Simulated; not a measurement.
## Two states of MgCu$_{2}$O$_{3}$

```
Mg Cu O
1.0
     3.24013    0.00000    0.00000
    -0.21530    4.07815    0.00000
     0.00000    0.00000   20.24494
Mg Cu O
2 4 6
Direct
  0.28175 0.32677 0.25988
  0.69884 0.75833 0.04000
  0.80998 0.79657 0.20835
  0.74696 0.77445 0.35668
  0.20775 0.28463 0.11652
  0.11497 0.30056 0.42884
  0.34027 0.72823 0.26445
  0.52771 0.19231 0.04597
  0.74556 0.25491 0.19786
  0.81286 0.36207 0.34315
  0.10716 0.76236 0.10817
  0.02532 0.76435 0.44080
```

The numbers come from plane-wave PAW DFT: PBE, with U_eff = 2.99 eV on Cu d (all-electron-ortho-atomic projectors), 420 eV, 6×5×1 (shifted by 0, 0.5, 0 steps) k points, fermi-dirac occupations (width 0.0257 eV). Nothing was relaxed.

State A: Cu3 up, Cu4 up, Cu5 up, Cu6 up, O12 up (collinear spin). State B: Cu3 up, Cu4 down, Cu5 up, Cu6 down, O12 down (collinear spin).

**Question.** Which state is lower, and how do they differ?

**Answer.** State A is lower by 1.6 meV an atom at zero smearing. So small a gap isn't resolved on this mesh where a state is a metal.

```
state  free energy (meV/atom)  largest moment in a small sphere (μB)  net moment (μB/cell)  gap on mesh (eV)  pressure (GPa)  largest force (eV/Å)
    A                     0.0                                   0.53                  3.52             metal             2.2                  7.92
    B                     1.5                                   0.53                  0.07             metal             2.2                  7.92
```

Origin: a slab in vacuum, so it need not be a known compound. Caveats: the exchange-correlation potential is rough where the density is thin; the k mesh is coarse if the cell is a metal; atoms or cell far from equilibrium; stress is the mean over slab and vacuum.

Time and hardware: of two timed runs behind this (inputs of 12 atoms), the shorter needed 93 s of wall time and the longer 1.7 min, on 2 threads (processor not recorded). The program was a development build.
